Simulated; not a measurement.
Below is a relaxed structure of Sn2GeO3. The cell was found from a structure generator's guess, not taken from experiment.

Level of theory: DFT PBE, scalar-relativistic, plane waves, PAW. Cutoff 420 eV, Γ-centred mesh, Gaussian smearing, no spin polarisation.

```
Sn Ge O
1.0
     3.49786    0.00000    0.00000
     0.00000   14.89825    0.00000
     0.00000    0.00000    4.18857
Sn Ge O
4 2 6
Direct
  0.00000 0.90305 0.00702
  0.00000 0.25283 0.00799
  0.50000 0.09695 0.50702
  0.50000 0.74717 0.50799
  0.00000 0.56765 0.92738
  0.50000 0.43235 0.42738
  0.00000 0.83655 0.50704
  0.00000 0.18622 0.50667
  0.00000 0.49922 0.54385
  0.50000 0.81378 0.00667
  0.50000 0.16345 0.00704
  0.50000 0.50078 0.04385
```

Energies over the elements count from the elements' standard structures at the same level (O₂ as a molecule), with no fitted energy shifts. The references include grey tin.

**Question.** What space group does it have?

**Answer.** Pmn2_1 (No. 31). Conventional cell: a = 3.498 Å, b = 14.898 Å, c = 4.189 Å. Sn on its first site is surrounded by 4 O at 2.20–2.32 Å; Sn on its second site has 4 O at 2.20–2.32 Å; around Ge lie 1 O at 1.90 Å and 2 O at 2.07 Å; around O on its first site lie 4 Sn at 2.20–2.32 Å and 4 O at 2.75 Å; 2 more sites not described.

**Question.** How far does it lie from the elements in energy?

**Answer.** −1.189 eV/atom. Whether it is stable depends on the other phases of the system, which aren't compared here.

**Question.** Is it a metal?

**Answer.** No, the gap on the 8×2×8 mesh is 0.96 eV.

The last run used an 8×2×8 mesh (in the run's order of axes) for its 12-atom cell and Gaussian smearing of 0.02 eV. No dispersion correction is applied, so the spacing and binding between layers, chains or molecules are poorly described. Kohn–Sham gaps at this level usually fall short of measured ones. This cell was reached by moving the atoms of another relaxed cell at random and relaxing again, last within the group found; it had no such test of its own.

Wall time of the runs with 12 atoms in the input, where recorded: PBE single point, 32 s; PBE cell relaxation, 7.4 min. They ran on one thread of Intel Xeon at 2.7 GHz. Launch command: `dft run input.yaml --threads 1 --pin off --max-ram 2560MiB --backend cpu --events-out ev --progress --plain --runs-dir out`. Each time covers all that its run computed. The hosts were shared, and the program was a development build.
